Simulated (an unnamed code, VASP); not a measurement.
## MoS2 in VASP and in the unnamed code

```
CELL_PARAMETERS angstrom
3.17245 0.00000 0.00000
-1.58623 2.74742 0.00000
0.00000 0.00000 30.04000
ATOMIC_POSITIONS crystal
S 0.66667 0.33333 0.23317
S 0.66667 0.33333 0.33674
Mo 0.33333 0.66667 0.28495
```

Alike in both runs: functional r2SCAN; dispersion rVV10; k mesh 12 × 12 × 1; occupations gaussian, width 0.03 eV; no spin polarisation.

The unnamed code relaxed the structure, and its values are those at the end. VASP's run is a single point on that final structure, the one shown.

|  | VASP | unnamed code |
| --- | --- | --- |
| version | VASP 6.6.1 | unnamed code |
| potentials or method | VASP PAW PBE potentials, release 64 (S, Mo_sv) | scalar-relativistic, plane waves, PAW |
| plane-wave cutoff (eV) | 520 | 500 |
| valence electrons in the cell | 26 | 26 |

VASP gave:

| Item | Value |
| --- | --- |
| gap on the k mesh at the Fermi level (eV) | 1.78 |
| least direct gap on the mesh (eV) | 1.82 |
| rms of the force components (eV/Å) | 0.006 |

Problem. Which values does the unnamed code return?

Solution. gap on the k mesh at the Fermi level (eV): 1.77; least direct gap on the mesh (eV): 1.81; rms of the force components (eV/Å): 0.001.

The unnamed code warned: «slab_cell_height_set».

Caveats: the PAW data sets were made with another functional, which shifts forces and pressure a little (VASP). r2SCAN opens gaps a little over a GGA but as a rule still falls short of measured ones.

How long it took:

- unnamed code: 136 s of wall time on 2 threads of an Intel Xeon Platinum 8259CL (Skylake/Cascade Lake), started by `dft run input.yaml --threads 2 --pin off --max-ram 5120MiB --backend cpu --events-out ev --progress --plain --runs-dir out`.

Each run was timed once on a host shared with other jobs, which can slow it. The unnamed code's time covers its whole relaxation, of 4 steps. The unnamed code was a development build. These times show the scale of the cost.
